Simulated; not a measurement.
Computed with DFT PBE, scalar-relativistic, plane waves, PAW. Settings: cutoff 420 eV, Γ-centred meshes spaced at most about 0.3 Å⁻¹, and about 0.25 Å⁻¹ or finer for metals (2π included), Gaussian smearing. No spin polarisation.

Each guess is relaxed in cell and atoms at zero pressure, on a coarse mesh first where it starts far from rest and then on a converged one. The steps can't lower the symmetry of the start, but it can rise. Energies are static (0 K, no zero-point motion).

Two unrelaxed guesses for Hf₂Si₃N:

A.

```
Hf Si N
1.0
     3.75964    0.00000    0.00000
    -1.87982    3.25594    0.00000
     0.00000    0.00000    8.57082
Hf Si N
2 3 1
Direct
  0.33333 0.66667 0.18860
  0.66667 0.33333 0.81140
  0.33333 0.66667 0.77687
  0.66667 0.33333 0.22313
  0.00000 0.00000 0.00000
  0.00000 0.00000 0.50000
```

B.

```
Hf Si N
1.0
     2.62579    1.51600    4.15546
    -2.62579    1.51600    4.15546
     0.00000   -3.03200    4.15546
Hf Si N
2 3 1
Direct
  0.62377 0.62377 0.62377
  0.37623 0.37623 0.37623
  0.00000 0.50000 0.00000
  0.50000 0.00000 0.00000
  0.00000 0.00000 0.50000
  0.00000 0.00000 0.00000
```

Task: Do they relax into the same structure? If not, which is lower?

Result: No. A ends lower, by 80 meV/atom. A: P-3m1 at 17.5 Å³/atom → P-3m1 at 16.1 Å³/atom; B: R-3m at 16.5 Å³/atom → R-3m at 14.9 Å³/atom. The shortest distance is 2.28 Å (Si–N) in the end of A and 2.40 Å (Si–N) in the end of B. The end of A holds Si–Si nets (shortest 2.43 Å); in the end of B the shortest Si–Si distance is 2.64 Å, near bonding range too. End of A. Conventional cell: a = 3.854 Å, c = 7.504 Å. Hf is surrounded by 7 Si at 2.68–2.84 Å and 3 N at 3.17 Å; Si on a site of symmetry 3m is surrounded by 3 N at 2.28 Å, 3 Si at 2.43 Å and 4 Hf at 2.74–2.84 Å; around N lie 6 Si at 2.28 Å and 6 Hf at 3.17 Å; 1 more site not described. End of B. Conventional cell: a = 5.288 Å, c = 11.078 Å. Hf is surrounded by 3 Si at 2.72 Å, 1 Hf at 2.89 Å, 6 Si at 3.01 Å, 3 N at 3.08 Å and 3 Hf at 3.16 Å; around Si lie 2 N at 2.40 Å, 4 Si at 2.64 Å, 2 Hf at 2.72 Å and 4 Hf at 3.01 Å; around N lie 6 Si at 2.40 Å and 6 Hf at 3.08 Å.

Ends held by symmetry can be saddle points. Neither end is the lowest form computed: that has space group P-3m1 (No. 164) and lies 222 meV/atom below the better end. Even the lowest of the cells shown lies +0.21 eV/atom against the elements. These runs have no spin–orbit coupling, which can matter for Hf. A magnetic state wasn't ruled out in cells without spin, among them P-3m1, R-3m. Some candidate types were left out of the draw beforehand, so a known form may be missing.
